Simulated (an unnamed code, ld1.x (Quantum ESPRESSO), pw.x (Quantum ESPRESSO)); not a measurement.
## Equation-of-state test of one PAW potential (fluorine)

ld1.x (Quantum ESPRESSO) 7.5 input, shortened:

```
&input
   title='F', zed=9., rel=1, dft='PW', iswitch=3,
   config='[He] 2s2 2p5 3d-2'
 /
 &inputp
   pseudotype=3, lpaw=.true., tm=.true., lloc=-1, rcloc=1.80,
   nlcc=.true., rcore=0.85,
   which_augfun='GAUSS', rmatch_augfun=0.60
 /
6
2S  1  0   2.00   0.00  0.75  0.90  0.0
2S  1  0   0.00  -1.20  0.75  0.90  0.0
2P  2  1   5.00   0.00  1.35  1.85  0.0
2P  2  1   0.00   3.75  1.35  1.85  0.0
3D  3  2  -2.00   0.10  1.75  1.95  0.0
3D  3  2  -2.00   1.95  1.75  1.95  0.0
 &test
   configts(1)='2s2 2p5'
 /
```

Crystal test: fcc F in pw.x 7.5, no spin, 17³ k-points, Fermi–Dirac smearing 0.01 Ry, cutoffs 70/560 Ry. The reference is all-electron LAPW (unnamed code) with the same functional, mesh and smearing; V0 and B0 come from Birch–Murnaghan fits to the pressures at five volumes. Errors are pseudo minus all-electron; Δ is the rms difference of the E(V) curves that follow from these fits, minima aligned, over ±6 % about the mean V0. Mesh and smearing are coarse, so the numbers serve the comparison and aren't converged zero-temperature values; the lattice is a test structure that the element need not adopt.

```
V (Å³/atom)  P all-electron (GPa)  P pseudo (GPa)
      8.091                  5.47            9.52
      8.304                  2.48            6.20
      8.517                 -0.06            3.19
      8.730                 -2.23            0.72
      8.943                 -4.07           -1.42
```

All-electron: a0 = 3.241 Å (V0 = 8.51 Å³/atom), B0 = 94.1 GPa.

Pseudopotential: mean pressure error (GPa): +3.32; a0 (Å): 3.277; a0 error (%): +1.11; B0 error (%): -3.0; Δ (meV/atom): 5.8. This is a poor potential for the solid.

At the middle volume, how do free energy and pressure move when the wave cutoff is lowered (ecutrho held at 560 Ry)?

```json
{"cutoff (Ry)": "32", "shift of F (meV/atom)": "+94.3", "shift of P (GPa)": "-4.47"}
{"cutoff (Ry)": "42", "shift of F (meV/atom)": "+29.3", "shift of P (GPa)": "-1.32"}
{"cutoff (Ry)": "56", "shift of F (meV/atom)": "+8.6", "shift of P (GPa)": "-0.32"}
```

The run at the middle volume (165 k-points, 9 iterations) took about 18 s on one core of a shared host (Neoverse-V1, 32 threads, 247 GiB, load 16).
